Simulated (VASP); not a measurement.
# InGaN2 (P-4m2) in VASP: notebook, part 2 of 2

VASP 6.6.1. Earlier steps stand in the parts before.

### Step 3. Single point, r2SCAN (uniaxial_z strain -1.4%)

The input, POSCAR:

```
InGaN2
1.0
    3.3400057005      0.0000000000      0.0000000000
    0.0000000000      3.3400057005      0.0000000000
    0.0000000000      0.0000000000      4.7227778088
Ga N In
1 2 1
Direct
    0.0000000000      0.0000000000      0.0000000000
    0.0000000000      0.5000000000      0.2193838989
    0.5000000000      0.0000000000      0.7806161011
    0.5000000000      0.5000000000      0.5000000000
```

The input, INCAR.step1:

```
  PREC = Accurate
  ENCUT = 520
  ISMEAR = 0
  SIGMA = 0.01
  LREAL = F
  LASPH = T
  NELM = 100
  NBANDS = 26
  GGA = PE
  ALGO = Normal
  EDIFF = 1E-4
  LWAVE = T
  LCHARG = F
```

The input, INCAR.step2:

```
  PREC = Accurate
  ENCUT = 520
  EDIFF = 1E-6
  ISMEAR = 0
  SIGMA = 0.01
  LREAL = F
  LASPH = T
  NELM = 100
  ALGO = Normal
  ISIF = 2
  LWAVE = F
  LCHARG = F
  METAGGA = R2SCAN
  LMIXTAU = T
  NBANDS = 26
  ISTART = 1
```

The input, KPOINTS:

```
regular mesh
0
Gamma
  8 8 6
```

Potentials or basis: VASP PAW PBE potentials, release 64 (Ga_d, N, In_d).

The run is started by

```sh
cat potpaw_PBE.64/Ga_d/POTCAR potpaw_PBE.64/N/POTCAR potpaw_PBE.64/In_d/POTCAR > POTCAR
cp INCAR.step1 INCAR
mpirun -np 1 vasp_std > vasp.out
cp INCAR.step2 INCAR
mpirun -np 1 vasp_std > vasp.out
```

OUTCAR:

```text
PREC = Accurate
   ENCUT = 520
   EDIFF = 1E-6
   ISMEAR = 0
   LREAL = F
   LASPH = T
   NELM = 100
   ISIF = 2
   METAGGA = R2SCAN
   ISTART = 1

 ion  position               nearest neighbor table
   1  0.000  0.000  0.000-   2 1.97   3 1.97   2 1.97   3 1.97   4 3.34   4 3.34   4 3.34   4 3.34
                             4 3.34   4 3.34   4 3.34   4 3.34
   2  0.000  0.500  0.219-   1 1.97   1 1.97   4 2.13   4 2.13
   3  0.500  0.000  0.781-   1 1.97   1 1.97   4 2.13   4 2.13
   4  0.500  0.500  0.500-   2 2.13   3 2.13   3 2.13   2 2.13   1 3.34   1 3.34   1 3.34   1 3.34
                             1 3.34   1 3.34   1 3.34   1 3.34

  LATTYP: Found a simple tetragonal cell.
 ALAT       =     3.3400057005
 C/A-ratio  =     1.4140029186

  Lattice vectors:

 A1 = (   3.3400057005,   0.0000000000,   0.0000000000)
 A2 = (   0.0000000000,   3.3400057005,   0.0000000000)
 A3 = (   0.0000000000,   0.0000000000,   4.7227778088)

Analysis of symmetry for initial positions (statically):
=====================================================================
 Subroutine PRICEL returns:
 Original cell was already a primitive cell.

[... 175 lines left out ...]
 E-fermi :   6.2157     XC(G=0): -12.0914

 val. band max:        6.0980240556   @ k =   0.0000   0.0000   0.0000
 cond. band min:       6.8373060618   @ k =   0.0000   0.0000   0.0000
 fundamental gap:      0.7392820062
 Fermi energy:         6.2157455296

 k-point     1 :       0.0000    0.0000    0.0000
  band No.  band energies     occupation
      1     -10.1337      2.00000
      2      -9.5837      2.00000
      3      -7.8874      2.00000
      4      -7.8837      2.00000
      5      -7.8837      2.00000
      6      -7.7620      2.00000
[... 685 lines left out ...]
     25      17.0926      0.00000
     26      18.4212      0.00000

 [... further k-points ...]

------------------------ aborting loop because EDIFF is reached ----------------------------------------

  FORCE on cell =-STRESS in cart. coord.  units (eV):
  Direction    XX          YY          ZZ          XY          YZ          ZX
  --------------------------------------------------------------------------------------
  -------------------------------------------------------------------------------------
  Total        0.8783440      0.8783440      1.2759105      0.0000000      0.0000000      0.0000000
  in kB       26.7105775     26.7105775     38.8006368      0.0000000      0.0000000      0.0000000
  external PRESSURE =      30.7405973 kB  Pullay stress =       0.0000000 kB

 VOLUME and BASIS-vectors are now :
 -----------------------------------------------------------------------------
  energy-cutoff  :      520.00
  volume of cell :       52.69
      direct lattice vectors                 reciprocal lattice vectors
     3.340005700  0.000000000  0.000000000     0.299400687  0.000000000  0.000000000
     0.000000000  3.340005700  0.000000000     0.000000000  0.299400687  0.000000000
     0.000000000  0.000000000  4.722777809     0.000000000  0.000000000  0.211739794

 POSITION                                       TOTAL-FORCE (eV/Angst)
 -----------------------------------------------------------------------------------
      0.00000      0.00000      0.00000         0.000000      0.000000      0.000000
      0.00000      1.67000      1.03610        -0.000000      0.000000      0.022803
      1.67000      0.00000      3.68668         0.000000      0.000000     -0.022803
      1.67000      1.67000      2.36139         0.000000     -0.000000      0.000000
 -----------------------------------------------------------------------------------
    total drift:                                0.000000      0.000000      0.000000

  FREE ENERGIE OF THE ION-ELECTRON SYSTEM (eV)
  ---------------------------------------------------
  free  energy   TOTEN  =       -53.5948607442 eV

  energy  without entropy=      -53.5948607442  energy(sigma->0) =      -53.59486074
```

OSZICAR.step1:

```text
N       E                     dE             d eps       ncg     rms          rms(c)
DAV:   1     0.307273603279E+03    0.30727E+03   -0.17833E+04  3388   0.225E+03
DAV:   2     0.139620833335E+02   -0.29331E+03   -0.27876E+03  3298   0.462E+02
DAV:   3    -0.253414763032E+02   -0.39304E+02   -0.38508E+02  3686   0.155E+02
DAV:   4    -0.269467159260E+02   -0.16052E+01   -0.15958E+01  3946   0.328E+01
DAV:   5    -0.269868779017E+02   -0.40162E-01   -0.40118E-01  3944   0.513E+00    0.133E+01
DAV:   6    -0.225289349028E+02    0.44579E+01   -0.11926E+01  5340   0.518E+01    0.740E+00
DAV:   7    -0.226158684315E+02   -0.86934E-01   -0.15365E+00  3408   0.100E+01    0.292E+00
DAV:   8    -0.225920060257E+02    0.23862E-01   -0.10054E-01  5104   0.355E+00    0.125E+00
DAV:   9    -0.225852406399E+02    0.67654E-02   -0.17754E-02  4978   0.267E+00    0.262E-01
DAV:  10    -0.225854747317E+02   -0.23409E-03   -0.34664E-03  5002   0.785E-01    0.104E-01
DAV:  11    -0.225855968148E+02   -0.12208E-03   -0.44755E-04  3440   0.201E-01    0.549E-02
DAV:  12    -0.225855939961E+02    0.28186E-05   -0.64350E-05  1916   0.124E-01
   1 F= -.22585594E+02 E0= -.22585594E+02  d E =-.301312E-48
```

It took 2.4 min on 1 thread of Intel Xeon 6975P-C (Granite Rapids), shared host; peak memory 0.23 GiB.

Results:

| Quantity | Value |
| --- | --- |
| Free energy | -53.5949 eV |
| Pressure | 3.1 GPa |
| Largest force | 0.023 eV/Å |
| Band gap on the k mesh | 0.74 eV, direct |

Forces in eV/Å, atoms in the order of the input:
```
Ga   0.000  0.000  0.000
N    0.000  0.000  0.023
N    0.000  0.000 -0.023
In   0.000  0.000  0.000
```

Stress tensor (GPa, compression positive):
```
2.67 0.00 0.00
0.00 2.67 0.00
0.00 0.00 3.88
```

Levels at points of the mesh, in eV from the valence-band top:
| k point | band 15 | band 16 | band 17 | band 18 | band 19 | band 20 | band 21 | band 22 |
| --- | --- | --- | --- | --- | --- | --- | --- | --- |
| (0.00, 0.00, 0.00) | -2.82 | -0.32 | 0.00 | 0.00 | 0.74 | 3.73 | 6.71 | 10.58 |
| (0.50, 0.00, 0.00) | -3.18 | -2.92 | -1.56 | -0.69 | 5.55 | 5.63 | 6.37 | 8.21 |
| (0.50, 0.50, 0.00) | -2.99 | -2.60 | -2.60 | -2.22 | 3.44 | 3.44 | 6.61 | 7.21 |
| (0.00, 0.00, 0.50) | -1.99 | -1.99 | -1.03 | -1.03 | 3.86 | 4.13 | 7.31 | 7.49 |
| (0.50, 0.00, 0.50) | -1.55 | -1.02 | -0.91 | -0.59 | 3.80 | 4.35 | 8.01 | 8.42 |
| (0.50, 0.50, 0.50) | -3.49 | -3.47 | -3.47 | -3.39 | 6.16 | 6.16 | 7.68 | 8.79 |

Caveat: the PAW data sets were made with another functional, which shifts forces and pressure a little; spin-orbit coupling is left out, which moves the levels of the heavy elements.

### Step 4. Single point, PBE (uniaxial_x strain -0.7%)

The input, INCAR:

```
PREC = Accurate
ENCUT = 520
EDIFF = 1E-6
ISMEAR = -1
SIGMA = 0.02
LREAL = F
LASPH = T
NELM = 100
ALGO = Fast
ISIF = 2
LWAVE = F
LCHARG = T
GGA = PE
LELF = T
LVHAR = T
NBANDS = 26
```

The input, KPOINTS:

```
Automatic mesh
0
Gamma
  8 8 6
```

The input, POSCAR:

```
InGaN2
1.0
    3.3162916601      0.0000000000      0.0000000000
    0.0000000000      3.3400057005      0.0000000000
    0.0000000000      0.0000000000      4.7917794326
Ga N In
1 2 1
Direct
    0.0000000000      0.0000000000      0.0004212728
    0.0000000000      0.5000000000      0.2192727458
    0.5000000000      0.0000000000      0.7795809791
    0.5000000000      0.5000000000      0.5007250023
```

The run is started by

```sh
cat potpaw_PBE.64/Ga_d/POTCAR potpaw_PBE.64/N/POTCAR potpaw_PBE.64/In_d/POTCAR > POTCAR
mpirun -np 1 vasp_std > vasp.out
```

Wall time 88 s (1 thread of Intel Xeon 6975P-C (Granite Rapids), shared host); peak memory 0.27 GiB.

The run converged. Its results:

```yaml
Free_energy: -22.6035 eV
Pressure: 6.3 GPa
Largest_force: 0.016 eV/Å
Band_gap_on_the_k_mesh: 0.32 eV, direct
```

Forces on the atoms (eV/Å):
```
Ga   0.000  0.000  0.005
N    0.000  0.000  0.009
N    0.000  0.000 -0.016
In   0.000  0.000  0.002
```

Stress tensor (GPa, compression positive):
```
7.16 0.00 0.00
0.00 5.56 0.00
0.00 0.00 6.06
```

Levels at points of the mesh, in eV from the valence-band top:
| k point | band 14 | band 15 | band 16 | band 17 | band 18 | band 19 | band 20 | band 21 | band 22 | band 23 |
| --- | --- | --- | --- | --- | --- | --- | --- | --- | --- | --- |
| (0.00, 0.00, 0.00) | -2.71 | -2.63 | -0.40 | -0.04 | 0.00 | 0.32 | 3.34 | 6.22 | 9.72 | 9.85 |
| (0.50, 0.00, 0.00) | -4.72 | -3.20 | -2.95 | -1.50 | -0.67 | 4.96 | 5.05 | 5.83 | 7.64 | 8.39 |
| (0.00, 0.50, 0.00) | -4.76 | -3.22 | -2.98 | -1.46 | -0.61 | 4.95 | 5.11 | 5.90 | 7.73 | 8.36 |
| (0.50, 0.50, 0.00) | -5.01 | -2.96 | -2.59 | -2.57 | -2.22 | 2.97 | 2.99 | 5.87 | 6.52 | 9.57 |
| (0.00, 0.00, 0.50) | -3.20 | -1.93 | -1.87 | -1.03 | -0.95 | 3.33 | 3.61 | 6.65 | 6.95 | 10.24 |
| (0.50, 0.00, 0.50) | -6.26 | -1.49 | -1.07 | -0.99 | -0.59 | 3.25 | 3.73 | 7.29 | 7.74 | 9.21 |
| (0.00, 0.50, 0.50) | -6.30 | -1.45 | -1.08 | -0.99 | -0.53 | 3.32 | 3.74 | 7.31 | 7.74 | 9.18 |
| (0.50, 0.50, 0.50) | -4.39 | -3.43 | -3.42 | -3.40 | -3.33 | 5.56 | 5.58 | 6.92 | 7.92 | 8.83 |

Caveat: spin-orbit coupling is left out, which moves the levels of the heavy elements.

### Step 5. Overview

| level | cell | smearing | gap on the mesh (eV) | pressure (GPa) | largest force (eV/Å) |
| --- | --- | --- | --- | --- | --- |
| PBE | uniaxial_z strain -1.4% | fermi-dirac 0.02 eV | 0.40 | 7.5 | 0.01 |
| r2SCAN | uniaxial_z strain -1.4% | gaussian 0.01 eV | 0.74 | 3.1 | 0.02 |
| PBE | uniaxial_x strain -0.7% | fermi-dirac 0.02 eV | 0.32 | 6.3 | 0.02 |

Alike in all rows: task single point; potentials or basis VASP PAW PBE potentials, release 64 (Ga_d, N, In_d); no spin polarisation; k mesh 8 × 8 × 6; cutoff (eV) 520.

Caveats: spin-orbit coupling is left out, which moves the levels of the heavy elements; the PAW data sets were made with another functional, which shifts forces and pressure a little (some runs).

Total energies depend on the potentials used, so only differences within one code and one set of settings carry meaning.
